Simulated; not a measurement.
input.yaml

```yaml
crystal:
  lattice:
    - [3.1233747656, 0.0, 0.0]
    - [0.0, 3.1233747656, 0.0]
    - [0.0, 0.0, 3.1233747656]
  atoms:
    - { symbol: Sb, position: [0.0, 0.0, 0.0] }
hamiltonian:
  xc: r2scan
  pseudopotentials:
    kind: paw
    paw:
      Sb: "pseudopotentials/Sb.paw"
basis:
  ecutwfc: 500
  fft_grid_basis: typed
kpoints:
  mp_grid: { grid: [12, 12, 12], shift: [0, 0, 0] }
magnetization:
  spin_polarized: false
scf:
  occupations: { method: fermi_dirac, width: 0.1 }
  lower_state_search: "off"
output:
  stress: true
  write_density: true
  write_potential: true
  elf: true
  volumetric_format: npy
```

and its output:

```
Engine: dft, x86_64-unknown-linux-gnu
Pseudopotentials: kind: paw
Pseudopotential: Sb, paw, valence charge 15, recommended cutoff 500 eV (meta_gga) 
Functional definition: r2SCAN
  parameter k0 = 0.174
  parameter k1 = 0.065
  parameter a1 = 4.9479
  exchange = r2scan_x(k0 = k0, k1 = k1, a1 = a1)
  correlation = r2scan_c
Crystal: 1 atoms, lattice volume = 30.470 Å³
Basis set: ecut = 500 eV, 751 PW (Γ), exchange–correlation on 96×96×96 points (64 copies of the dense FFT grid, shifted against one another)
Bands: 12, of which v1, the nominal top of the filled ones, is band 8 counted from 1 (7 counted from 0)
Symmetry: 48 space group operations
Space group: Pm-3m (ITA 221), of the structure as read, at distance tolerance 3.1e-5 Å
k-points: 84 of 1728
Non-local potential: Sb, projectors of the file, l = 0: 2, l = 1: 2, l = 2: 2, l = 3: 2
PAW form: soft (Blöchl's): semilocal exchange-correlation on the pseudo side does not see the compensation charge
PAW frozen core: Sb, regenerated for the run's functional (the file was generated under x = pbe(κ = 0.804, μ = 0.2195149727645171), c = pbe(β = 0.06672455060314922))
PAW one-centre angular grid: Sb, 590 points (default); XC on 160 Gauss nodes
Initial density: superposition of atomic densities (neutral atoms: chi_scale 0, normalization atom), corrected by the library's trained network
Initial wavefunctions: pseudopotential atomic-orbital guess
Functional: x = r2scan, c = r2scan; τ floored in thin density (d = 2e-4 eV/Å³)
SCF iter   1: F=-6499.053892 eV  HF=-6499.048222 eV  |F-HF|=5.67e-3  |Δ(HF+E_count)|=         —  Δρ=4.63e-3  dr2=2.17e-3  dr2_τ=2.57e-4  ethr=1.77e-3  ⟨swp⟩=5.2  Hψ=6365  notcnv=0
SCF iter   2: F=-6499.053434 eV  HF=-6499.053127 eV  |F-HF|=3.07e-4  |Δ(HF+E_count)|=   4.90e-3  Δρ=2.76e-3  dr2=8.60e-4  dr2_τ=1.99e-5  ethr=1.45e-5  ⟨swp⟩=2.0  Hψ=2539  notcnv=0  defer=13
SCF iter   3: F=-6499.053474 eV  HF=-6499.053468 eV  |F-HF|=6.33e-6  |Δ(HF+E_count)|=   3.41e-4  Δρ=1.86e-4  dr2=1.20e-5  dr2_τ=1.27e-6  ethr=5.74e-6  ⟨swp⟩=2.0  Hψ=1534  notcnv=0  defer=13
SCF iter   4: F=-6499.053476 eV  HF=-6499.053475 eV  |F-HF|=9.16e-7  |Δ(HF+E_count)|=   7.36e-6  Δρ=4.68e-5  dr2=6.32e-7  dr2_τ=1.04e-8  ethr=8.01e-8  ⟨swp⟩=2.0  Hψ=1202  notcnv=0  defer=13
iter 5 did not close the SCF: its close was put off for the readings that it lacked (scf_convergence_deferred on its scf_iter line)
SCF iter   5: F=-6499.053476 eV  HF=-6499.053476 eV  |F-HF|=2.06e-8  |Δ(HF+E_count)|=   1.03e-6  Δρ=1.13e-5  dr2=3.27e-8  dr2_τ=8.28e-10  ethr=4.22e-9  ⟨swp⟩=2.6  Hψ=1631  notcnv=0  defer=13
SCF iter   6: F=-6499.053476 eV  HF=-6499.053476 eV  |F-HF|=1.00e-11  |Δ(HF+E_count)|=   7.02e-9  Δρ=1.88e-6  dr2=1.34e-9  dr2_τ=3.31e-11  ethr=2.18e-10  ⟨swp⟩=7.3  Hψ=6447  notcnv=0
SCF 1 converged in 6 iterations: F = -6499.053476 eV  dr2 = 1.34e-9
SCF converged after 6 iterations
Free energy (F): -6499.053476 eV
Harris-Foulkes:  -6499.053476 eV  (|F-HF|=1.00e-11)
Internal energy: -6499.031175 eV  (E = F + TS)
E sigma→0 (E₀):  -6499.042325 eV
Entropy (-TS):   -0.022301 eV (-22.301 meV/atom)
Fermi energy:    9.659204 eV
--- Per-component energies (eV) ---
  E_band       = -182.054028
  E_kinetic    = 205.390185
  E_local      = -1586.474418  (includes V_loc(G=0)·N_el)
  E_nonlocal   = 362.821327
  E_hartree    = 718.953093
  E_xc         = -126.877332
  E_vxc        = -102.167595  (∫ρ·V_xc dr)
  E_paw        = -4601.765931  (= ΣΔE_a)
  E_vpaw       = -506.449407  (= ΣTr[D̂ρ^β])
  E_aug_tail   = -0.000001  (compensation charges beyond the density's cutoff)
  E_vtau       = 6.921394  (kinetic-family band-sum trace: ∫τ·v_τ [+ j·A + Jᵃ·Aᵃ] dr)
  E_ewald      = -1471.584136
  E_core_change = 0.506037  (= ΣΔE_core)
  E_smearing   = -0.022301  (= −TS)
  E_closure    = 0.000000  (closes the sum)
  Σ components = -6499.053476   (vs F -6499.053476, Δ=0.00e0)
--- Stress (GPa, compression-positive) ---
       -1.833338      -0.000000       0.000000
       -0.000000      -1.833338       0.000000
        0.000000       0.000000      -1.833338
  P = ⅓ Tr σ = -1.8333 GPa (-18.333 kbar)
--- Band table (eV; the first three rows and the last of 84) ---
  k-point 0: bands = ["-20.4479", "-20.4479", "-20.2663", "-20.2663", "-20.2663", "-3.2344", "12.9511", "12.9511", "12.9511", "16.9740", "16.9740", "18.5784"]
  k-point 1: bands = ["-20.4474", "-20.4372", "-20.2694", "-20.2694", "-20.2660", "-3.1304", "11.7204", "13.0534", "13.0534", "17.0611", "17.7535", "19.3002"]
  k-point 2: bands = ["-20.4462", "-20.4078", "-20.2778", "-20.2778", "-20.2654", "-2.8220", "9.6236", "13.3498", "13.3498", "17.3207", "18.3054", "21.6406"]
  k-point 83: bands = ["-20.3628", "-20.3628", "-20.3628", "-20.1912", "-20.1912", "4.9866", "7.8055", "7.8055", "7.8055", "14.8291", "14.8291", "14.8291"]
```

Launched by

```sh
dft run input.yaml --threads 1 --pin off --max-ram 3584MiB --backend cpu --events-out ev --progress --plain --runs-dir out
```

On 1 thread of Intel(R) Xeon(R) Platinum 8259CL CPU @ 2.50GHz (Skylake/Cascade Lake) (shared host) this took about 7.6 s of wall time and 7.6 s of CPU time.
